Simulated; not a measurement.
Computed with an electronic-structure code, DFT PBE, scalar-relativistic, plane waves, PAW, and for the lanthanide a 4f-in-core norm-conserving potential. Settings: cutoff 690 eV, Γ-centred meshes spaced at most about 0.3 Å⁻¹, and about 0.25 Å⁻¹ or finer for metals (2π included), Gaussian smearing. No spin polarisation in the final relaxations.

All energies are static (0 K, no zero-point motion). All come from trial cells, and lower structures may exist.

Question: Order these relaxed structures of TmF by energy, lowest first, with the energy over the lowest of them.
1. Space group Fm-3m (No. 225), cubic, a = 5.129 Å. Tm has 6 F at 2.56 Å; F has 6 Tm at 2.56 Å.
2. Space group P-6m2 (No. 187), hexagonal, a = 3.251 Å, c = 3.847 Å. Tm has 6 F at 2.69 Å; F has 6 Tm at 2.69 Å.
3. Space group P4/mmm (No. 123), tetragonal, a = 3.436 Å, c = 4.236 Å. Tm has 2 F at 2.12 Å; F has 2 Tm at 2.12 Å.
4. Space group F-43m (No. 216), cubic, a = 5.410 Å. Tm is surrounded by 4 F at 2.34 Å; F is surrounded by 4 Tm at 2.34 Å.

Answer: 3 (0 meV/atom), 4 (74 meV/atom), 2 (378 meV/atom), 1 (460 meV/atom). Forms: 3 P4/mmm; 4 zinc blende type, F-43m; 2 tungsten carbide type, P-6m2; 1 rock salt type, Fm-3m. Counting F atoms around Tm (those within 1.25 times the shortest such distance or 1.15 times the sum of covalent radii, 1.27 where that leaves under three): cell 3 has Tm 2; cell 4 has Tm 4; cell 2 has Tm 6; cell 1 has Tm 6.

Cells relaxed within their symmetry can be saddle points. Some structure types and database cells were kept out of the candidates from the start, so a known form may be missing.

The lanthanide is trivalent by construction, without f bands, f moments or other valences.

Timing: 4 of the runs behind this (PBE cell relaxation; inputs of 2 atoms) needed 70 s to 3.1 min of wall time each, on one thread of Intel Xeon at 2.5 GHz (Skylake/Cascade Lake). Launch command: `dft run input.yaml --threads 1 --pin off --max-ram 2560MiB --backend cpu --events-out ev --progress --plain --runs-dir out`. The hosts were shared, so the times are rough. The program was a development build.
